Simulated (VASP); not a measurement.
# Cu (Im-3m) in VASP: notebook

The runs below take Cu through single point, relaxation of cell and atoms, with PBE.

Everything below comes from runs of VASP 6.6.1. Logs are shortened: lines on timing, memory, paths and dates and some standing lists are left out, and cuts for length are marked.

## (1) The undisturbed crystal

Symmetry: Im-3m, No. 229, cubic system. The conventional cell has a = 2.885 Å, b = 2.885 Å, c = 2.885 Å, α = 90.00°, β = 90.00°, γ = 90.00°. Cu (site symmetry m-3m) has 8 Cu at 2.50 Å as nearest neighbours.

This isn't the form of Cu at room conditions, which is fcc.

## (2) Single point, PBE (volume scaled by 1.02)

Input file INCAR:

```
SYSTEM = Cu
  ALGO = Normal
  EDIFF = 1E-6
  ENCUT = 520
  GGA = PE
  ISIF = 2
  ISMEAR = -1
  LASPH = .True.
  LCHARG = .True.
  LELF = .True.
  LREAL = .False.
  LVHAR = .True.
  LWAVE = .False.
  NBANDS = 12
  NELM = 100
  PREC = Accurate
  SIGMA = 0.08
```

Input file KPOINTS:

```
k-points
0
Gamma
  16 16 16
  0 0 0
```

Input file POSCAR:

```
Cu
1.0
   -1.4521691463      1.4521691463      1.4521691463
    1.4521691463     -1.4521691463      1.4521691463
    1.4521691463      1.4521691463     -1.4521691463
Cu
1
Direct
    0.0000000000      0.0000000000      0.0000000000
```

Potentials or basis: VASP PAW PBE potentials, release 64 (Cu).

On the command line:

```console
$ cat potpaw_PBE.64/Cu/POTCAR > POTCAR
$ mpirun -np 1 vasp_std > vasp.out
```

OUTCAR:

```text
SYSTEM = Cu
   EDIFF = 1E-6
   ENCUT = 520
   GGA = PE
   ISIF = 2
   ISMEAR = -1
   LASPH = .True.
   LREAL = .False.
   NELM = 100
   PREC = Accurate

 ion  position               nearest neighbor table
   1  0.000  0.000  0.000-

  LATTYP: Found a body centered cubic cell.
 ALAT       =     2.9043382926

  Lattice vectors:

 A1 = (  -1.4521691463,   1.4521691463,   1.4521691463)
 A2 = (   1.4521691463,  -1.4521691463,   1.4521691463)
 A3 = (   1.4521691463,   1.4521691463,  -1.4521691463)

Analysis of symmetry for initial positions (statically):
=====================================================================
 Subroutine PRICEL returns:
 Original cell was already a primitive cell.

 Routine SETGRP: Setting up the symmetry group for a
 body centered cubic supercell.

 Subroutine GETGRP returns: Found 48 space group operations
 (whereof 48 operations were pure point group operations)
 out of a pool of 48 trial point group operations.

The static configuration has the point symmetry O_h .

Analysis of symmetry for dynamics (positions and initial velocities):
=====================================================================
 Subroutine PRICEL returns:
 Original cell was already a primitive cell.

 Routine SETGRP: Setting up the symmetry group for a
 body centered cubic supercell.

 Subroutine GETGRP returns: Found 48 space group operations
 (whereof 48 operations were pure point group operations)
 out of a pool of 48 trial point group operations.

The dynamic configuration has the point symmetry O_h .

 Subroutine INISYM returns: Found 48 space group operations
 (whereof 48 operations are pure point group operations),
 and found     1 'primitive' translations

----------------------------------------------------------------------------------------

                                     Primitive cell

  volume of cell :      12.2493

  direct lattice vectors                    reciprocal lattice vectors
    -1.452169146  1.452169146  1.452169146     0.000000000  0.344312507  0.344312507
     1.452169146 -1.452169146  1.452169146     0.344312507  0.000000000  0.344312507
     1.452169146  1.452169146 -1.452169146     0.344312507  0.344312507  0.000000000

  length of vectors
     2.515230743  2.515230743  2.515230743     0.486931418  0.486931418  0.486931418

  position of ions in fractional coordinates (direct lattice)
     0.000000000  0.000000000  0.000000000

  ion indices of the primitive-cell ions
   primitive index   ion index
                 1           1

----------------------------------------------------------------------------------------

 KPOINTS: k-points

Automatic generation of k-mesh.
 Grid dimensions read from file:
 generate k-points for:   16   16   16

 Generating k-lattice:

  Cartesian coordinates                     Fractional coordinates (reciprocal lattice)
     0.000000000  0.021519532  0.021519532     0.062500000  0.000000000  0.000000000
     0.021519532  0.000000000  0.021519532     0.000000000  0.062500000  0.000000000
     0.021519532  0.021519532  0.000000000     0.000000000  0.000000000  0.062500000

  Length of vectors
     0.030433214  0.030433214  0.030433214

  Shift w.r.t. Gamma in fractional coordinates (k-lattice)
     0.000000000  0.000000000  0.000000000

 Subroutine IBZKPT returns following result:
 ===========================================

 Found    145 irreducible k-points:

 Following reciprocal coordinates:
            Coordinates               Weight
  0.000000  0.000000  0.000000      1.000000
  0.062500  0.000000  0.000000     12.000000
  0.125000  0.000000  0.000000     12.000000
  0.187500  0.000000  0.000000     12.000000
  0.250000  0.000000  0.000000     12.000000
  0.312500  0.000000  0.000000     12.000000
[... 16 lines left out ...]
  0.187500  0.187500  0.000000     24.000000
  0.250000  0.187500  0.000000     48.000000
 [... further k-points ...]
   k-points           NKPTS =    145   k-points in BZ     NKDIM =    145   number of bands    NBANDS=     12
   number of dos      NEDOS =    301   number of ions     NIONS =      1
   total plane-waves  NPLWV =   8000
   dimension x,y,z NGX =    20 NGY =   20 NGZ =   20
   dimension x,y,z NGXF=    40 NGYF=   40 NGZF=   40
   ions per type =               1
   NGX,Y,Z   is equivalent  to a cutoff of  13.22, 13.22, 13.22 a.u.
   NGXF,Y,Z  is equivalent  to a cutoff of  26.44, 26.44, 26.44 a.u.
 SYSTEM =  Cu
   PREC   = accura    normal or accurate (medium, high low for compatibility)
   ISTART =      0    job   : 0-new  1-cont  2-samecut
   ICHARG =      2    charge: 1-file 2-atom 10-const
   ISPIN  =      1    spin polarized calculation?
   LNONCOLLINEAR =      F non collinear calculations
   LSORBIT =      F    spin-orbit coupling
   LASPH  =      T    aspherical Exc in radial PAW
   ENCUT  =  520.0 eV  38.22 Ry    6.18 a.u.   4.68  4.68  4.68*2*pi/ulx,y,z
   NELM   =    100;   NELMIN=  2; NELMDL= -5     # of ELM steps
   EDIFF  = 0.1E-05   stopping-criterion for ELM
   LREAL  =      F    real-space projection
   EDIFFG = 0.1E-04   stopping-criterion for IOM
   NSW    =      0    number of steps for IOM
   IBRION =     -1    ionic relax: 0-MD 1-quasi-New 2-CG
   NFREE  =      0    steps in history (QN), initial steepest desc. (CG)
   ISIF   =      2    stress and relaxation
   ISYM   =      2    0-nonsym 1-usesym 2-fastsym
   POTIM  = 0.5000    time-step for ionic-motion
   TEBEG  =    0.0;   TEEND  =   0.0 temperature during run
   PSTRESS=    0.0 pullay stress
   NELECT =      11.0000    total number of electrons
   NUPDOWN=      -1.0000    fix difference up-down
   EMIN   =  10.00;   EMAX   =-10.00  energy-range for DOS
   EFERMI =   0.00;   METHOD = LEGACY
   ISMEAR =    -1;   SIGMA  =   0.08  broadening in eV -4-tet -1-fermi 0-gaus
   EFERMI_NEDOS =   21; number of points for ismear=-14 and -15
   IALGO  =     38    algorithm
   IMIX   =      4    mixing-type and parameters
     AMIX     =   0.40;   BMIX     =  1.00
     AMIX_MAG =   1.60;   BMIX_MAG =  1.00
  volume/ion in A,a.u.               =      12.25        82.66
  Fermi-wavevector in a.u.,A,eV,Ry     =   1.579435  2.984700 33.941312  2.494616
  Thomas-Fermi vector in A             =   2.679815
   LORBIT       =      0    0 simple, 1 ext, 2 COOP (PROOUT), +10 PAW based schemes
   GGA     = PE    functional components
   LHFCALC =     F    Hartree Fock is set to
   AEXX    =    0.0000 exact exchange contribution
   IVDW    =     0    specifies the selected vdW correction
   LEPSILON=     F    determine dielectric tensor
   LRPA    =     F    only Hartree local field effects (RPA)
 non-spin polarized calculation
  energy-cutoff  :      520.00
  volume of cell :       12.25
 maximum number of plane-waves:       370
   NGX =  9   NGY =  9   NGZ =  9

 number of electron      11.0000010 magnetization

 Free energy of the ion-electron system (eV)
  ---------------------------------------------------
  ext. energy  EPLUGINS =         0.00000000
  ---------------------------------------------------
  free energy    TOTEN  =        -3.69085421 eV

  energy without entropy =       -3.68077231  energy(sigma->0) =       -3.68581326

 E-fermi :   7.1519     XC(G=0): -12.5174

 val. band max:        7.1235735225   @ k =   0.3125   0.1250   0.0625
 cond. band min:       7.1897193105   @ k =   0.2500   0.1875   0.0625
 fundamental gap:      0.0661457880
 Fermi energy:         7.1518902914

 k-point     1 :       0.0000    0.0000    0.0000
  band No.  band energies     occupation
      1      -1.9294      2.00000
      2       4.1467      2.00000
      3       4.1467      2.00000
      4       4.1467      2.00000
      5       5.1046      2.00000
      6       5.1046      2.00000
      7      31.8500      0.00000
      8      31.8500      0.00000
      9      31.8500      0.00000
     10      34.7403      0.00000
     11      34.7403      0.00000
     12      34.7404      0.00000

 k-point     2 :       0.0625    0.0000    0.0000
  band No.  band energies     occupation
      1      -1.7827      2.00000
      2       4.1202      2.00000
      3       4.1457      2.00000
      4       4.2013      2.00000
      5       5.0788      2.00000
      6       5.1066      2.00000
      7      30.1452      0.00000
      8      31.3907      0.00000
      9      31.4480      0.00000
     10      33.1372      0.00000
     11      33.4195      0.00000
     12      33.7521      0.00000

 k-point     3 :       0.1250    0.0000    0.0000
  band No.  band energies     occupation
      1      -1.3486      2.00000
      2       4.0453      2.00000
      3       4.1358      2.00000
      4       4.3596      2.00000
      5       5.0188      2.00000
      6       5.1130      2.00000
      7      26.9365      0.00000
      8      29.9876      0.00000
      9      30.6505      0.00000
     10      31.1068      0.00000
     11      32.4976      0.00000
     12      33.8162      0.00000
[... 286 lines left out ...]
 k-point    23 :       0.1875    0.1875    0.0000
  band No.  band energies     occupation
      1       1.5147      2.00000
      2       3.7453      2.00000
      3       3.8179      2.00000
      4       4.9057      2.00000
      5       5.2131      2.00000
      6       5.6622      2.00000
      7      19.4535      0.00000
      8      19.7570      0.00000
      9      25.5712      0.00000
     10      31.4008      0.00000
     11      33.7193      0.00000
     12      37.7009      0.00000

 k-point    24 :       0.2500    0.1875    0.0000
  band No.  band energies     occupation
      1       2.2977      2.00000
      2       3.6304      2.00000
      3       3.8778      2.00000
      4       4.9515      2.00000
      5       5.2498      2.00000
      6       6.3478      1.99991
      7      16.6906      0.00000
      8      18.7376      0.00000
      9      24.7290      0.00000
     10      31.3909      0.00000
     11      34.3375      0.00000
     12      38.1769      0.00000

 [... further k-points ...]

------------------------ aborting loop because EDIFF is reached ----------------------------------------

  FORCE on cell =-STRESS in cart. coord.  units (eV):
  Direction    XX          YY          ZZ          XY          YZ          ZX
  --------------------------------------------------------------------------------------
  -------------------------------------------------------------------------------------
  Total       -0.1597866     -0.1597866     -0.1597866     -0.0000000     -0.0000000      0.0000000
  in kB      -20.8996671    -20.8996671    -20.8996671     -0.0000000     -0.0000000      0.0000000
  external PRESSURE =     -20.8996671 kB  Pullay stress =       0.0000000 kB

 VOLUME and BASIS-vectors are now :
 -----------------------------------------------------------------------------
  energy-cutoff  :      520.00
  volume of cell :       12.25
      direct lattice vectors                 reciprocal lattice vectors
    -1.452169146  1.452169146  1.452169146     0.000000000  0.344312507  0.344312507
     1.452169146 -1.452169146  1.452169146     0.344312507  0.000000000  0.344312507
     1.452169146  1.452169146 -1.452169146     0.344312507  0.344312507  0.000000000

 POSITION                                       TOTAL-FORCE (eV/Angst)
 -----------------------------------------------------------------------------------
      0.00000      0.00000      0.00000         0.000000      0.000000      0.000000
 -----------------------------------------------------------------------------------
    total drift:                                0.000000      0.000000      0.000000

  FREE ENERGIE OF THE ION-ELECTRON SYSTEM (eV)
  ---------------------------------------------------
  free  energy   TOTEN  =        -3.6908542136 eV

  energy  without entropy=       -3.6807723130  energy(sigma->0) =       -3.68581326
```

It took 8 s on 1 thread of Intel Xeon 6975P-C (Granite Rapids), shared host; peak memory 0.14 GiB.

Results:

```
Free energy            : -3.6909 eV
Pressure               : -2.1 GPa
Band gap on the k mesh : none (metal or under the smearing width)
```

## (3) Single point, PBE (cell and atoms relaxed from a first guess)

Input file INCAR:

```
SYSTEM = Cu
  PREC = Accurate
  ENCUT = 520
  EDIFF = 1E-6
  ISMEAR = -1
  SIGMA = 0.08
  LREAL = .FALSE.
  LASPH = .TRUE.
  NELM = 100
  ALGO = Fast
  ISIF = 2
  LWAVE = .FALSE.
  LCHARG = .TRUE.
  GGA = PE
  LELF = .TRUE.
  LVHAR = .TRUE.
  NBANDS = 12
```

Input file KPOINTS:

```
regular mesh
0
G
  16 16 16
  0 0 0
```

Input file POSCAR:

```
Cu
1.0
   -1.4426151253      1.4426151253      1.4426151253
    1.4426151253     -1.4426151253      1.4426151253
    1.4426151253      1.4426151253     -1.4426151253
Cu
1
Direct
    0.0000000000      0.0000000000      0.0000000000
```

Potentials or basis: VASP PAW PBE potentials, release 64 (Cu).

On the command line:

```console
$ cat potpaw_PBE.64/Cu/POTCAR > POTCAR
$ mpirun -np 1 vasp_std > vasp.out
```

Wall time 9.4 s (1 thread of Intel Xeon 6975P-C (Granite Rapids), shared host); peak memory 0.14 GiB.

Results (log left out):

| Item | Value |
| --- | --- |
| Free energy | -3.6919 eV |
| Pressure | 0.8 GPa |
| Band gap on the k mesh | none (metal or under the smearing width) |

Levels at points of the mesh, in eV from the Fermi level:
| k point | band 3 | band 4 | band 5 | band 6 | band 7 | band 8 | band 9 | band 10 |
| --- | --- | --- | --- | --- | --- | --- | --- | --- |
| (0.00, 0.00, 0.00) | -3.07 | -3.07 | -2.08 | -2.08 | 24.89 | 24.89 | 24.89 | 28.04 |
| (0.50, 0.00, 0.00) | -2.12 | -1.98 | -1.37 | -0.56 | 4.24 | 17.33 | 17.35 | 21.14 |
| (0.50, 0.50, 0.50) | -1.54 | -1.54 | -1.54 | 8.11 | 8.11 | 8.11 | 13.46 | 13.46 |

## (4) Relaxation of cell and atoms, PBE (cell and atoms relaxed from a first guess)

Input file INCAR:

```
SYSTEM = Cu
ALGO = Fast ; EDIFF = 1E-6
EDIFFG = -0.005 ; ENCUT = 600
GGA = PE ; IBRION = 2
ISIF = 3 ; ISMEAR = -1
LASPH = .TRUE. ; LCHARG = .FALSE.
LREAL = .FALSE. ; LWAVE = .FALSE.
NELM = 100 ; NSW = 100
PREC = Accurate ; SIGMA = 0.08
```

Input file KPOINTS:

```
k-points
0
G
  16 16 16
  0 0 0
```

Input file POSCAR:

```
Cu
1.0
   -1.4062500000      1.4062500000      1.4062500000
    1.4062500000     -1.4062500000      1.4062500000
    1.4062500000      1.4062500000     -1.4062500000
Cu
1
Direct
    0.0000000000      0.0000000000      0.0000000000
```

On the command line:

```console
$ cat potpaw_PBE.64/Cu/POTCAR > POTCAR
$ mpirun -np 1 vasp_std > vasp.out
```

Run time: 33 s. Hardware: 1 thread of Intel Xeon 6975P-C (Granite Rapids), shared host; peak memory 0.14 GiB.

Results (log left out):

```
Free energy                            : -3.6919 eV
Relaxed volume                         : 12.09 Å³/atom
Relaxed cell                           : a = 2.505 Å, b = 2.505 Å, c = 2.505 Å, α = 109.47°, β = 109.47°, γ = 109.47°
Space group after relaxing (to 0.05 Å) : Im-3m (No. 229)
Energy gained by relaxing              : 36.2 meV/atom
Ionic steps                            : 8
Pressure after relaxing                : 0.0 GPa
Band gap on the k mesh                 : none (metal or under the smearing width)
```

Step by step:
```tsv
step	energy change (eV)	largest force (eV/Å)	pressure (GPa)	volume (Å³)
1	0.0000	0.0000	13.74	11.12
2	-0.0222	0.0000	-7.04	12.73
3	-0.0363	0.0000	1.75	12.06
4	-0.0357	0.0000	-1.49	12.19
5	-0.0361	0.0000	-0.71	12.13
6	-0.0362	0.0000	0.58	12.09
7	-0.0362	0.0000	-0.84	12.10
8	-0.0362	0.0000	0.01	12.09
```

Final structure:
```
Cu
1.0
    -1.44603    1.44603    1.44603
     1.44603   -1.44603    1.44603
     1.44603    1.44603   -1.44603
Cu
1
Direct
  0.00000 0.00000 0.00000
```

Levels at points of the mesh, in eV from the Fermi level:
```csv
k point,band 4,band 5,band 6,band 7,band 8,band 9
"(0.00, 0.00, 0.00)",-3.05,-2.07,-2.07,24.82,24.82,24.82
"(0.50, 0.00, 0.00)",-1.97,-1.37,-0.54,4.21,17.24,17.29
"(0.50, 0.50, 0.50)",-1.53,-1.53,8.08,8.08,8.08,13.40
```

## (5) The runs side by side

| task | cell | cutoff (eV) | gap on the mesh (eV) | pressure (GPa) |
| --- | --- | --- | --- | --- |
| single point | volume scaled by 1.02 | 520 | none | -2.1 |
| single point | cell and atoms relaxed from a first guess | 520 | none | 0.8 |
| relaxation of cell and atoms | relaxed from: cell and atoms relaxed from a first guess | 600 | none | 0.0 |

Alike in all rows: level PBE; potentials or basis VASP PAW PBE potentials, release 64 (Cu); no spin polarisation; k mesh 16 × 16 × 16; smearing fermi-dirac 0.08 eV.

Total energies depend on the potentials used, so only differences within one code and one set of settings carry meaning.
